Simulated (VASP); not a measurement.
Crystal: LiP.

```
CELL_PARAMETERS angstrom
3.03345 0.00000 0.00000
0.00000 3.03345 0.00000
0.00000 0.00000 3.03345
ATOMIC_POSITIONS crystal
Li 0.50000 0.50000 0.50000
P 0.00000 0.00000 0.00000
```

The cell was built by a generator and needn't be a form met in nature.

| Quantity | Value |
| --- | --- |
| Program | VASP 6.6.1 |
| Task | single point |
| Functional | PBE |
| Potentials or basis | VASP PAW PBE potentials, release 64 (Li_sv, P) |
| Cutoff | 520 eV |
| k mesh | 9 × 9 × 9 |
| Occupations | fermi-dirac, width 0.05 eV |
| Spin | no spin polarisation |

On this cell: largest force zero by symmetry; band gap on the k mesh none (metal or under the smearing width).

The same run follows on a disturbed copy (atoms moved at random, drawn with an rms of 0.05 Å):

```xyz
2
Lattice="3.0335 0.0000 0.0000 0.0000 3.0335 0.0000 0.0000 0.0000 3.0335" Properties=species:S:1:pos:R:3 pbc="T T T"
Li    1.5037    1.4841    1.4887
P     0.0026   -0.0496   -0.0122
```

Problem. What changes?

Solution. The energy (extrapolated to zero smearing) moves by +0.5 meV/atom; largest force 0.066 eV/Å; band gap on the k mesh none (metal or under the smearing width).

Forces in eV/Å, atoms in the order of the input:
```
Li   0.037 -0.040  0.037
P   -0.037  0.040 -0.037
```

Of two timed runs behind this (PBE single point; inputs of 2 atoms), the shorter needed 4.4 s of wall time and the longer 33 s, on one MPI rank of Intel Xeon Platinum 8488C (Sapphire Rapids). Launch command: `mpirun -np 1 vasp_std > vasp.out`. The hosts were shared with other jobs.
